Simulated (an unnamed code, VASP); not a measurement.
## Si: VASP beside the unnamed code

```
CELL_PARAMETERS angstrom
0.00000 2.72199 2.72199
2.72199 0.00000 2.72199
2.72199 2.72199 0.00000
ATOMIC_POSITIONS crystal
Si 0.00000 0.00000 0.00000
Si 0.25000 0.25000 0.25000
```

The cell was built by a generator and needn't be a form met in nature.

Alike in both runs: functional r2SCAN; k mesh 10 × 10 × 10; occupations gaussian, width 0.02 eV; no spin polarisation.

The unnamed code relaxed the structure, and its values are those at the end. VASP's run is a single point on that final structure, the one shown.

|  | VASP | unnamed code |
| --- | --- | --- |
| version | VASP 6.6.1 | unnamed code |
| potentials or method | VASP PAW PBE potentials, release 64 (Si) | scalar-relativistic, plane waves, PAW |
| plane-wave cutoff (eV) | 520 | 500 |
| valence electrons in the cell | 8 | 8 |

```tsv
	VASP	unnamed code	unnamed code less VASP
gap on the k mesh at the Fermi level (eV)	0.79	0.78	-0.014
least direct gap on the mesh (eV)	2.76	2.74	-0.017
pressure (GPa)	-0.2	0.0	+0.22
```

With one functional, cell and mesh, what is left measures potentials, basis and numerics.

Caveats: the PAW data sets were made with another functional, which shifts forces and pressure a little (VASP). r2SCAN opens gaps a little over a GGA but as a rule still falls short of measured ones. A k mesh can miss the band edges.

Time and hardware:

- unnamed code: 1.7 s of wall time on 4 threads of an Intel Xeon 6975P-C (Granite Rapids), started by `dft run input.yaml --threads 4 --pin off --max-ram 10240MiB --backend cpu --events-out ev --progress --plain --runs-dir out`.

Each time is that of a single run on a shared host, so it is rough. The unnamed code's time covers its whole relaxation, of 4 steps. The unnamed code was a development build. These times show the scale of the cost.
